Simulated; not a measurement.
Method: DFT PBE, scalar-relativistic, plane waves, PAW. Settings: cutoff 420 eV, Γ-centred meshes spaced at most about 0.3 Å⁻¹, and about 0.25 Å⁻¹ or finer for metals (2π included), Gaussian smearing. No spin polarisation.

These are static total energies at zero pressure.

Compare these two cells of BiTe3O, each relaxed at this level.

A.

```yaml
crystal:
  lattice:
    - [4.97811, 0.00000, 0.00000]
    - [0.00000, 4.97811, 0.00000]
    - [0.00000, 0.00000, 4.97811]
  atoms:
    - { symbol: Bi, position: [0.50000, 0.50000, 0.50000] }
    - { symbol: Te, position: [0.00000, 0.00000, 0.50000] }
    - { symbol: Te, position: [0.50000, 0.00000, 0.00000] }
    - { symbol: Te, position: [0.00000, 0.50000, 0.00000] }
    - { symbol: O, position: [0.00000, 0.00000, 0.00000] }
```

B.

```yaml
crystal:
  lattice:
    - [6.56405, 0.00000, 0.00000]
    - [-3.28203, 5.68464, 0.00000]
    - [0.00000, 0.00000, 4.23905]
  atoms:
    - { symbol: Bi, position: [0.00000, 0.00000, 0.00000] }
    - { symbol: Te, position: [0.50000, 0.00000, 0.00000] }
    - { symbol: Te, position: [0.00000, 0.50000, 0.00000] }
    - { symbol: Te, position: [0.50000, 0.50000, 0.00000] }
    - { symbol: O, position: [0.00000, 0.00000, 0.50000] }
```

**Question.** Which would you expect to be lower, and how large is the difference?

**Answer.** B is lower, by 37 meV/atom. A has the antiperovskite type, space group Pm-3m (No. 221), 24.7 Å³/atom and no gap on its mesh; B has space group P6/mmm (No. 191), 31.6 Å³/atom and no gap. Counting Bi or Te atoms around O (for each partner element, those within 1.25 times its shortest distance or 1.15 times the sum of covalent radii, where it is the nearest in units of that sum or under 1.3; the shortest distance is added where it is long for a bond), A has O 6 from 2.5 Å and B has O 2. The lower one is the more open, so pressure narrows the difference. Even the lower one lies +0.08 eV/atom against the reference forms of the elements (uncorrected), a margin that errors in the energy of the gaseous reference can exceed. In A, Bi has 12 Te at 3.52 Å; Te is surrounded by 2 O at 2.49 Å, 4 Bi at 3.52 Å and 8 Te at 3.52 Å; O is surrounded by 6 Te at 2.49 Å. In B, around Bi lie 2 O at 2.12 Å and 6 Te at 3.28 Å; around Te lie 2 Bi at 3.28 Å, 4 Te at 3.28 Å, 4 O at 3.91 Å and 2 Te at 4.24 Å; around O lie 2 Bi at 2.12 Å and 12 Te at 3.91 Å. Both come from invented guesses. The lowest form computed isn't among them: it has space group P4/mmm (No. 123), 29.1 Å³/atom and lies 83 meV/atom below the best shown.

These runs have no spin–orbit coupling, which can matter for Bi and Te. In Pm-3m, P6/mmm an odd number of electrons in the primitive cell allows no gap without spin; a larger cell or a magnetic state could open one. Cells relaxed within their symmetry can be saddle points. Some types were kept out of the candidates beforehand, so the set may lack a known form.
